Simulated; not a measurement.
# ZnSe: the cell at several levels of theory

An exercise on one series of results from a longer session: the logs are not shown, and one member is left open.

Program: an electronic-structure code. PAW datasets, plane waves, zero pressure. Calculated at 0 K for a non-magnetic cell.

**Starting point**

This is the cell as the run starts from it, not yet at rest; its lengths are not the crystal's.

Space group P6_3mc (No. 186), hexagonal; a = 3.820 Å, c = 6.237 Å in the conventional setting, 19.70 Å³ an atom. Near Zn stand 4 Se at 2.34 Å; near Se stand 4 Zn at 2.34 Å.

As a file:

```
CELL_PARAMETERS angstrom
3.81957 0.00000 0.00000
-1.90979 3.30785 0.00000
0.00000 0.00000 6.23736
ATOMIC_POSITIONS crystal
Zn 0.33333 0.66667 0.00000
Zn 0.66667 0.33333 0.50000
Se 0.33333 0.66667 0.37500
Se 0.66667 0.33333 0.87500
```

Set-up of the first run:

File input.yaml:

```yaml
crystal:
  lattice:
    - [3.8195710056, 0.0, 0.0]
    - [-1.9097855028, 3.3078455224, 0.0]
    - [0.0, 0.0, 6.2373594521]
  atoms:
    - { symbol: Zn, position: [0.3333333333, 0.6666666667, 0.0] }
    - { symbol: Zn, position: [0.6666666667, 0.3333333333, 0.5] }
    - { symbol: Se, position: [0.3333333333, 0.6666666667, 0.375] }
    - { symbol: Se, position: [0.6666666667, 0.3333333333, 0.875] }
kpoints:
  mp_grid: { grid: [12, 12, 4] }
hamiltonian:
  xc: pbe
scf:
  occupations: { method: fermi_dirac, width: 0.02 }
relax:
  f_tol: 0.005
  cell: {}
```

Among the steps run: Relaxation with PBE; Relaxation with r2SCAN; Relaxation with PBEsol; Relaxation with LDA.

One table of the session follows, with a row left open; its other results are not shown here.

```
 level  a (Å)  c (Å)  volume (Å³/atom)
   PBE  4.047  6.646            23.569
r2SCAN  4.000  6.569            22.755
PBEsol      ?      ?                 ?
   LDA  3.929  6.458            21.586
```

Estimate the missing values for PBEsol.

**Answer.** a (Å): 3.977; c (Å): 6.531; volume (Å³/atom): 22.370. In the column «a (Å)» it lies between LDA (3.929) and r2SCAN (4.000).

What this shows: From the start to the first minimum the volume moved by +19.6 %. LDA gives the smallest cell and PBE the largest; they differ by 9.2 % in volume, a mean of 3.0 % in length. The meshes differ: PBE 12×12×4, r2SCAN 6×6×4, PBEsol 6×6×4, LDA 6×6×4.

Wall-clock times with 4 atoms in the input: PBEsol relaxation, 23 s; LDA relaxation, 26 s; r2SCAN relaxation, 49 s; PBE relaxation, 73 s. They ran on 2 threads (processor not recorded). Each time covers all that its run computed. The program was a development build.
